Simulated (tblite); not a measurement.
## NaTlS2: one setting at a time in tblite

Simulated with tblite 0.8.0. This is a test of settings. The cell was built from a prototype and was relaxed with r2SCAN in plane waves (unnamed code). It may be hypothetical. All runs are without spin polarisation.

It is trigonal, R3m (No. 160); conventional cell a = 4.219 Å, c = 22.110 Å, 28.41 Å³ an atom. Na has 4 S at 2.63–2.85 Å; Tl has 4 S at 2.39–2.69 Å; S has 1 Tl at 2.39 Å and 3 Na at 2.63 Å; S has 3 Tl at 2.69 Å and 1 Na at 2.85 Å.

The base run uses GFN2-xTB on a cluster of 108 atoms.

```python
import json
from ase import Atoms
from ase.build import make_supercell
from ase.units import Bohr, GPa, Hartree
from tblite.interface import Calculator

atoms = Atoms(['Na', 'Tl', 'S', 'S'],
              cell=[[2.10962164, 1.21799062, 7.36984595], [-2.10962164, 1.21799062, 7.36984595], [0.0, -2.43598124, 7.36984595]],
              scaled_positions=[[1.0034004, 0.0034004, 0.0034004], [0.489977101, 0.489977101, 0.489977101], [0.381909744, 0.381909744, 0.381909744], [0.874712756, 0.874712756, 0.874712756]],
              pbc=True)
cluster = make_supercell(atoms, [[0, 3, -3], [3, -3, 0], [-1, -1, -1]])
calc = Calculator('GFN2-xTB', cluster.numbers, cluster.positions / Bohr, lattice=cluster.cell[:] / Bohr, periodic=cluster.pbc)
calc.set('temperature', 0.02 / Hartree)
calc.set('max-iter', 150)
res = calc.singlepoint()
levels = res.get('orbital-energies') * Hartree
nv = round(res.get('orbital-occupations').sum() / 2)
cells = len(cluster) // len(atoms)
out = {'energy_per_cell': res.get('energy') * Hartree / cells, 'homo': levels[nv - 1], 'lumo': levels[nv],
       'stress': (-res.get('virial') * Hartree / cluster.get_volume() / GPa).tolist(), 'charges': res.get('charges')[:len(atoms)].tolist(), 'electrons': 2 * nv / cells}
json.dump(out, open('results.json', 'w'))
for key, value in out.items():
    print(key, value)
```

Command: `python run.py`. It took 22 s on 1 thread of Arm Neoverse N1, with other jobs on the host, peak memory 0.16 GiB.

It converged with no gap at the points read and a pressure of -0.84 GPa (positive in compression). xTB was fitted to molecules, so gaps, charges and pressures of solids can be far off.

Each further run moved one setting: mixer-damping (damping of the charge mixer); accuracy (scale of the thresholds); temperature (electronic temperature in eV); cluster (size of the cluster in conventional cells). Changes are from the base run, which isn't itself converged in every setting; energies of another Hamiltonian, functional, basis or charge aren't compared, and those at a high electronic temperature are mostly its entropy term.

| setting | how it ended | gap change (eV) | energy change (meV/atom) | pressure change (GPa) | time (s) |
| --- | --- | --- | --- | --- | --- |
| mixer-damping = 0.7 | converged | 0.00 | 0.0 | 0.00 | 36 |
| accuracy = 10.0 | converged | 0.00 | 0.0 | 0.00 | 20 |
| temperature = 0.001 | not converged | – | – | – | 53 |
| temperature = 2.0 (poor on purpose) | converged | 0.30 | -2203.9 | 9.92 | 15 |
| cluster = 1x1x1 (poor on purpose) | not converged | – | – | – | 2.5 |

mixer-damping = 0.7 changes nothing that matters here. accuracy = 10.0 changes nothing that matters here. With temperature = 0.001 the cycle ended unconverged. With cluster = 1x1x1 the cycle ended unconverged.

The end of the log, shortened, for temperature = 0.001:

```
    142     -229.0975285302  -1.6591345E-03   3.8690992E-03
    143     -229.0972656914   2.6283879E-04   3.6297202E-03
    144     -229.0960404862   1.2252053E-03   3.7176303E-03
    145     -229.0964316152  -3.9112902E-04   3.5109640E-03
    146     -229.0959212163   5.1039890E-04   3.6531686E-03
    147     -229.0959773539  -5.6137604E-05   3.6329967E-03
    148     -229.0952829641   6.9438977E-04   3.8315304E-03
    149     -229.0962099432  -9.2697913E-04   3.5366826E-03
    150     -229.0958029249   4.0701836E-04   3.7152231E-03
------------------------------------------------------------
 total:                                  52.018 sec
tblite.exceptions.TBLiteRuntimeError: SCF not converged in 150 cycles
```

Spin-orbit coupling is left out; in compounds of Pb, Bi, Tl or Hg it can lower a gap by up to about 1 eV, split its edges or invert the bands.
